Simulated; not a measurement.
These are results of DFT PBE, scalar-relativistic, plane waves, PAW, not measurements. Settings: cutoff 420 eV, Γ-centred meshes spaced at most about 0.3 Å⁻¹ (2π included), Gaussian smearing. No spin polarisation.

Temperature and zero-point effects are left out.

Two relaxed structures of SiC₃:

1.

```cif
data_structure
_symmetry_space_group_name_H-M 'P1'
_symmetry_Int_Tables_number 1
_cell_length_a 2.7454
_cell_length_b 4.3532
_cell_length_c 9.8491
_cell_angle_alpha 90.329
_cell_angle_beta 91.097
_cell_angle_gamma 90.000
_cell_volume 117.69
loop_
_atom_site_label
_atom_site_type_symbol
_atom_site_symmetry_multiplicity
_atom_site_Wyckoff_symbol
_atom_site_fract_x
_atom_site_fract_y
_atom_site_fract_z
_atom_site_occupancy
Si1 Si 1 a 0.99185 0.46239 0.52820 1
Si2 Si 1 a 0.48799 0.96166 0.47196 1
C1 C 1 a 0.51008 0.05361 0.99997 1
C2 C 1 a 0.01008 0.55360 0.99987 1
C3 C 1 a 0.49608 0.26436 0.58989 1
C4 C 1 a 0.98375 0.76203 0.41027 1
C5 C 1 a 0.01009 0.22118 0.99996 1
C6 C 1 a 0.51008 0.72118 0.99988 1
```

2.

```cif
data_structure
_symmetry_space_group_name_H-M 'P-4m2'
_symmetry_Int_Tables_number 115
_cell_length_a 2.8026
_cell_length_b 2.8026
_cell_length_c 4.1123
_cell_angle_alpha 90.000
_cell_angle_beta 90.000
_cell_angle_gamma 90.000
_cell_volume 32.30
loop_
_atom_site_label
_atom_site_type_symbol
_atom_site_symmetry_multiplicity
_atom_site_Wyckoff_symbol
_atom_site_fract_x
_atom_site_fract_y
_atom_site_fract_z
_atom_site_occupancy
Si1 Si 1 b 0.50000 0.50000 0.00000 1
C1 C 2 g 0.00000 0.50000 0.28808 1
C2 C 1 d 0.00000 0.00000 0.50000 1
```

**Question.** Which would you expect to be lower, and how large is the difference?

**Answer.** Cell 2 is lower, by 162 meV/atom. Cell 1 has space group P1 (No. 1), 14.7 Å³/atom and a gap of 0.07 eV on its mesh; cell 2 has Si and C ordered on diamond sites, space group P-4m2 (No. 115), 8.1 Å³/atom and a gap of 1.37 eV. Counting C atoms around Si (those within 1.25 times the shortest such distance or 1.15 times the sum of covalent radii), cell 1 has Si 3 and cell 2 has Si 4. Cell 1 and cell 2 both hold C–C nets. Even the lower one lies +0.51 eV/atom against the reference forms of the elements (uncorrected), so neither is stable at this level. Origin: cell 1, invented, then shaken at random and relaxed again; cell 2, invented.

Weakly bound directions are ill-defined at this level, which has no dispersion term (P1), and this can change margins and order among such cells. Kohn–Sham gaps at this level usually fall short of measured ones. Cells relaxed within their symmetry can be saddle points.
